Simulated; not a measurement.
GaSb (wurtzite), relaxed with r2SCAN in a plane-wave code. The symmetry is P6_3mc (No. 186, hexagonal); conventional cell a = 4.324 Å, c = 7.120 Å, 28.82 Å³ an atom. Ga is surrounded by 4 Sb at 2.65–2.66 Å; Sb is surrounded by 4 Ga at 2.65–2.66 Å.

The axes x, y and z are those of this cell:
```
Ga Sb
1.0
     4.32364    0.00000    0.00000
    -2.16182    3.74438    0.00000
     0.00000    0.00000    7.11996
Ga Sb
2 2
Direct
  0.33333 0.66667 0.00045
  0.66667 0.33333 0.50045
  0.33333 0.66667 0.37455
  0.66667 0.33333 0.87455
```

Unstrained: The r2SCAN gap is direct at Γ: 0.407 eV. The HSE06 gap is direct at Γ: 0.702 eV. Meshes: r2SCAN 12×12×4, HSE06 6×6×4. Strains are changes of length per length. After each strain the atoms were relaxed again with r2SCAN in this cell and within any symmetry left, so distortions that break it or need a larger cell weren't tested; points keep the names that they have in the unstrained zone. No spin polarisation. The prototype was imposed, so other structures may be more stable.

Q: Estimate what uniaxial -1.0 % along z, other directions held does to the gap.

A: r2SCAN: the gap goes from 0.407 to 0.338 eV (-0.069 eV); with r2SCAN the top three valence levels at Γ, grouped 2+1 from the top over 198 meV, become 2+1 over 129 meV. HSE06: the gap goes from 0.702 to 0.633 eV (-0.069 eV). The r2SCAN energy rises by 1.3 meV an atom.

Q: Estimate what uniaxial +3.0 % along z, other directions held does to the gap.

A: r2SCAN: the gap goes from 0.407 to 0.090 eV (-0.317 eV); so small a gap is at the limit of these settings. HSE06: the gap goes from 0.702 to 0.397 eV (-0.305 eV). The r2SCAN energy rises by 8.6 meV an atom.

Q: Estimate what uniaxial +4.0 % along z, other directions held does to the gap.

A: r2SCAN: gap 0.41 before, 0 after (eV); it has closed. HSE06: the gap goes from 0.702 to 0.280 eV (-0.422 eV). The r2SCAN energy rises by 15.3 meV an atom.

Q: Estimate what uniaxial -4.0 % along z, other directions held does to the gap.

A: r2SCAN: the gap goes from 0.407 to 0.006 eV (-0.401 eV); so small a gap is at the limit of these settings. HSE06: the gap goes from 0.702 to 0.303 eV (-0.399 eV). The r2SCAN energy rises by 19.7 meV an atom.

Q: Apply uniaxial +1.0 % along z, other directions held. How far does the gap move, against the unstrained cell?

A: r2SCAN: the gap goes from 0.407 to 0.300 eV (-0.107 eV); with r2SCAN the top three valence levels at Γ, grouped 2+1 from the top over 198 meV, become 2+1 over 271 meV. HSE06: the gap goes from 0.702 to 0.632 eV (-0.070 eV). The r2SCAN energy rises by 0.9 meV an atom.

Q: Estimate what uniaxial -3.0 % along z, other directions held does to the gap.

A: r2SCAN: the gap goes from 0.407 to 0.175 eV (-0.232 eV); with r2SCAN the top three valence levels at Γ, grouped 2+1 from the top over 198 meV, become 1+2 over 12 meV. HSE06: the gap goes from 0.702 to 0.473 eV (-0.229 eV). The r2SCAN energy rises by 11.1 meV an atom.

Q: Apply uniaxial +2.0 % along z, other directions held. How far does the gap move, against the unstrained cell?

A: r2SCAN: the gap goes from 0.407 to 0.191 eV (-0.216 eV); with r2SCAN the top three valence levels at Γ, grouped 2+1 from the top over 198 meV, become 2+1 over 344 meV. HSE06: the gap goes from 0.702 to 0.512 eV (-0.190 eV). The r2SCAN energy rises by 3.8 meV an atom.

Q: Estimate what uniaxial -2.0 % along z, other directions held does to the gap.

A: r2SCAN: the gap goes from 0.407 to 0.265 eV (-0.142 eV); with r2SCAN the top three valence levels at Γ, grouped 2+1 from the top over 198 meV, become 2+1 over 58 meV. HSE06: the gap goes from 0.702 to 0.559 eV (-0.143 eV). The r2SCAN energy rises by 5.0 meV an atom.

No spin-orbit coupling is included; it can move band edges with weight on the heavy atoms by tenths of an eV.

The meshes of the hybrids are coarse, so their gaps aren't converged to the digits shown.

The splittings at Γ are without spin-orbit coupling, which is tenths of an eV in such compounds, regroups them and changes the shifts of the gap.

Wall-clock times with 4 atoms in the input: r2SCAN single point (9 runs), 15 to 17 s each on 2 threads; HSE06 single point (9 runs), 52 to 63 s each on one NVIDIA H100 GPU, with 2 threads. They ran on 2 threads of AMD EPYC 7R13 (Zen 3), plus one NVIDIA H100 GPU for 9 of the runs. The times give a sense of scale, and aren't a controlled comparison. The hosts were shared with other jobs. The program was a development build.
